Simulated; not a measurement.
Input

```yaml
crystal:
  lattice:
    - [3.8541369918, 0.0, 0.0]
    - [-1.9270684959, 3.3377805445, 0.0]
    - [0.0, 0.0, 6.3472792847]
  atoms:
    - { symbol: Ca, position: [0.3333333333, 0.6666666667, 0.25] }
    - { symbol: Ca, position: [0.6666666667, 0.3333333333, 0.75] }
hamiltonian:
  xc: pbesol
  pseudopotentials:
    kind: paw
    paw:
      Ca: "pseudopotentials/Ca.paw"
basis:
  ecutwfc: 420
  fft_grid_basis: typed
kpoints:
  mp_grid: { grid: [11, 11, 6], shift: [0, 0, 0] }
magnetization:
  spin_polarized: false
scf:
  occupations: { method: fermi_dirac, width: 0.1 }
  lower_state_search: "off"
output:
  stress: true
```

Output

```
Warning: the record states the generating functional pbe (its physics header spells it `PBE`), which answers neither for hamiltonian.xc's functional nor for the pbesol family's — results may be inconsistent (PPs are generated against a specific XC)
Engine: dft, x86_64-unknown-linux-gnu
Pseudopotentials: kind: paw
Pseudopotential: Ca, paw, valence charge 10, recommended cutoff 420 eV (normal) 
Functional definition: PBEsol
  exchange = pbesol_x
  correlation = pbesol_c
Crystal: 2 atoms, lattice volume = 81.653 Å³
Basis set: ecut = 420 eV, 1617 PW (Γ)
Bands: 14, of which v1, the nominal top of the filled ones, is band 10 counted from 1 (9 counted from 0)
Symmetry: 24 space group operations
Space group: P63/mmc (ITA 194), of the structure as read, at distance tolerance 4.3e-5 Å
k-points: 64 of 726
Non-local potential: Ca, projectors of the file, l = 0: 3, l = 1: 2, l = 2: 2
PAW form: soft (Blöchl's): semilocal exchange-correlation on the pseudo side does not see the compensation charge
PAW frozen core: Ca, regenerated for the run's functional, and the local potential with it (the file was generated under x = pbe(κ = 0.804, μ = 0.2195149727645171), c = pbe(β = 0.06672455060314922))
PAW one-centre angular grid: Ca, 110 points (default); XC on 64 Gauss nodes
Initial density: superposition of atomic densities (neutral atoms: chi_scale 0, normalization atom), corrected by the library's trained network
Initial wavefunctions: pseudopotential atomic-orbital guess
Functional: x = pbesol(κ = 0.804, μ = 0.12345679012345678), c = pbesol(β = 0.046)
SCF iter   1: F=—  HF=-3587.499808 eV  |F-HF|=—  |Δ(HF+E_count)|=         —  Δρ=2.28e-3  dr2=5.23e-3  ethr=1.77e-3  ⟨swp⟩=6.9  Hψ=5751  notcnv=0
SCF iter   2: F=—  HF=-3587.499211 eV  |F-HF|=—  |Δ(HF+E_count)|=   5.97e-4  Δρ=1.16e-3  dr2=1.61e-3  ethr=2.61e-5  ⟨swp⟩=2.2  Hψ=1856  notcnv=0
SCF iter   3: F=—  HF=-3587.498814 eV  |F-HF|=—  |Δ(HF+E_count)|=   3.97e-4  Δρ=3.02e-4  dr2=1.66e-4  ethr=8.04e-6  ⟨swp⟩=2.8  Hψ=1632  notcnv=0
SCF iter   4: F=—  HF=-3587.498774 eV  |F-HF|=—  |Δ(HF+E_count)|=   3.99e-5  Δρ=6.58e-5  dr2=2.25e-6  ethr=8.28e-7  ⟨swp⟩=2.0  Hψ=1023  notcnv=0
SCF iter   5: F=—  HF=-3587.498773 eV  |F-HF|=—  |Δ(HF+E_count)|=   9.11e-7  Δρ=1.30e-5  dr2=2.31e-7  ethr=1.12e-8  ⟨swp⟩=2.0  Hψ=1587  notcnv=0
SCF iter   6: F=-3587.498773 eV  HF=-3587.498773 eV  |F-HF|=2.77e-11  |Δ(HF+E_count)|=   3.09e-8  Δρ=1.69e-6  dr2=3.42e-9  ethr=5.00e-10  ⟨swp⟩=4.0  Hψ=2690  notcnv=0
SCF 1 converged in 6 iterations: F = -3587.498773 eV  dr2 = 3.42e-9
SCF converged after 6 iterations
Free energy (F): -3587.498773 eV
Harris-Foulkes:  -3587.498773 eV  (|F-HF|=2.77e-11)
Internal energy: -3587.416126 eV  (E = F + TS)
E sigma→0 (E₀):  -3587.457450 eV
Entropy (-TS):   -0.082647 eV (-41.323 meV/atom)
Fermi energy:    5.134556 eV
--- Per-component energies (eV) ---
  E_band       = -343.939110
  E_kinetic    = 551.068375
  E_local      = -1678.402135  (includes V_loc(G=0)·N_el)
  E_nonlocal   = 129.463829
  E_hartree    = 560.030809
  E_xc         = -268.577723
  E_vxc        = -336.509109  (∫ρ·V_xc dr)
  E_paw        = -1673.449100  (= ΣΔE_a)
  E_vpaw       = -129.622931  (= ΣTr[D̂ρ^β])
  E_aug_tail   = -0.000011  (compensation charges beyond the density's cutoff)
  E_ewald      = -1207.787759
  E_core_change = 0.237589  (= ΣΔE_core)
  E_smearing   = -0.082647  (= −TS)
  E_closure    = -0.000000  (closes the sum)
  Σ components = -3587.498773   (vs F -3587.498773, Δ=0.00e0)
--- Stress (GPa, compression-positive) ---
        0.024288       0.000000       0.000000
       -0.000000       0.024288       0.000000
        0.000000       0.000000      -0.049713
  P = ⅓ Tr σ = -0.0004 GPa (-0.004 kbar)
```

Run time: the PBEsol equation of state behind this (2 atoms in its input) took 1.6 s of wall time on 2 threads of Intel Xeon Platinum 8259CL (Skylake/Cascade Lake). The host was shared, and the program was a development build.
